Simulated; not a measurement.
**Perovskite SrSnO3, cell of 5 atoms**

Aim: the perfect cell at several levels of theory (PBEsol, HSE06 and r²SCAN), as the reference that defects and stacks are counted from.

Program: an electronic-structure code, PAW, plane waves. These are calculated values, not measurements.

**1. The system as built**

5 atoms (1 Sr, 1 Sn, 3 O); a = 4.058 Å, b = 4.058 Å, c = 4.058 Å, α = 90.00°, β = 90.00°, γ = 90.00°.

The runs, in order: (2) PBEsol single point at a 6×6×6 mesh, on 7 threads of Arm Neoverse-V2; (3) HSE06 single point at a 6×6×6 mesh, on 7 threads of Arm Neoverse-V2; (4) r²SCAN single point at a 6×6×6 mesh, on 7 threads of Arm Neoverse-V2.

As a file:

```
CELL_PARAMETERS angstrom
4.05835 0.00000 0.00000
0.00000 4.05835 0.00000
0.00000 0.00000 4.05835
ATOMIC_POSITIONS crystal
Sr 0.00000 0.00000 0.00000
Sn 0.50000 0.50000 0.50000
O 0.50000 0.50000 0.00000
O 0.00000 0.50000 0.50000
O 0.50000 0.00000 0.50000
```

**2. PBEsol on the given atoms**

File in.yaml:

```yaml
crystal:
  lattice:
    - [4.058350, 0.000000, 0.000000]
    - [0.000000, 4.058350, 0.000000]
    - [0.000000, 0.000000, 4.058350]
  atoms:
    - { symbol: Sr, position: [0.000000, 0.000000, 0.000000] }
    - { symbol: Sn, position: [0.500000, 0.500000, 0.500000] }
    - { symbol: O, position: [0.500000, 0.500000, 0.000000] }
    - { symbol: O, position: [0.000000, 0.500000, 0.500000] }
    - { symbol: O, position: [0.500000, 0.000000, 0.500000] }
kpoints:
  mp_grid: { grid: [6, 6, 6] }
  band_path: { path: [VBM, CBM], npoints: 2 }
hamiltonian:
  xc: pbesol
scf:
  occupations: { method: fermi_dirac, width: 0.01 }
output:
  forces: true
  eigenvalues: true
  stress: true
  populations: true
```

Command:

```sh
> dft run in.yaml --threads 7 --pin off --max-ram 13300MiB --runs-dir r --events-out ev --progress --plain
```

Only the run's report was kept, not its log:

```csv
item,value
plane waves,1309
k points,20
bands,26
electrons,42
SCF iterations,6
free energy (eV),-11128.1801
E at zero smearing (eV),-11128.1801
Fermi energy (eV),10.133
largest force (eV/Å),0.000 on atom 1
pressure (GPa),0.04
```

Wall time 1.1 s (7 threads of Arm Neoverse-V2, shared host); peak memory 0.55 GiB.

Spacing of the frontier levels at a 6×6×6 mesh: 1.37 eV (9.441 to 10.811 eV).

Between the zone's band edges, which the band path joins, the gap is 1.370 eV.

**3. HSE06 on the same atoms**

in.yaml: that of step 2 with these lines changed.

```diff
@@ -15,3 +15,3 @@
 hamiltonian:
-  xc: pbesol
+  xc: hse06
 scf:
@@ -21,3 +21,2 @@
   eigenvalues: true
-  stress: true
   populations: true
```

Command:

```sh
> dft run in.yaml --threads 7 --pin off --max-ram 13300MiB --runs-dir r --events-out ev --progress --plain
```

Only the run's report was kept, not its log:

```csv
item,value
plane waves,1309
k points,20
bands,26
electrons,42
SCF iterations,11
outer exchange loops,2
free energy (eV),-11280.3604
E at zero smearing (eV),-11280.3604
Fermi energy (eV),9.994
largest force (eV/Å),0.000 on atom 1
```

It took 7.1 min on 7 threads of Arm Neoverse-V2, shared host; peak memory 3 GiB.

Spacing of the frontier levels at a 6×6×6 mesh: 3.17 eV (8.402 to 11.572 eV).

Between the zone's band edges, which the band path joins, the gap is 3.169 eV.

**4. Single point with r²SCAN**

in.yaml: that of step 3 with these lines changed.

```diff
@@ -15,3 +15,3 @@
 hamiltonian:
-  xc: hse06
+  xc: r2scan
 scf:
```

Command:

```sh
> dft run in.yaml --threads 7 --pin off --max-ram 13300MiB --runs-dir r --events-out ev --progress --plain
```

From the report of the run (the log itself wasn't saved):

```csv
item,value
plane waves,1743
k points,20
bands,26
electrons,42
SCF iterations,7
free energy (eV),-11303.9458
E at zero smearing (eV),-11303.9458
Fermi energy (eV),10.325
largest force (eV/Å),0.000 on atom 1
```

It took 2.2 s on 7 threads of Arm Neoverse-V2, shared host; peak memory 0.67 GiB.

Spacing of the frontier levels at a 6×6×6 mesh: 2.21 eV (9.211 to 11.426 eV).

Between the zone's band edges, which the band path joins, the gap is 2.214 eV.

**5. Results**

| level | time | top filled to lowest empty (eV) | gap over the zone (eV) | energy (eV/atom) | pressure (GPa) |
| --- | --- | --- | --- | --- | --- |
| PBEsol | 1.1 s (7 CPU threads) | 1.37 | 1.37 | -2225.6360 | 0.04 |
| HSE06 | 7.1 min (7 CPU threads) | 3.17 | 3.17 | -2256.0721 | - |
| r²SCAN | 2.2 s (7 CPU threads) | 2.21 | 2.21 | -2260.7892 | - |

At the same k points, PBEsol gives a spacing 1.80 eV smaller and r²SCAN gives a spacing 0.96 eV smaller than the 3.17 eV of HSE06.
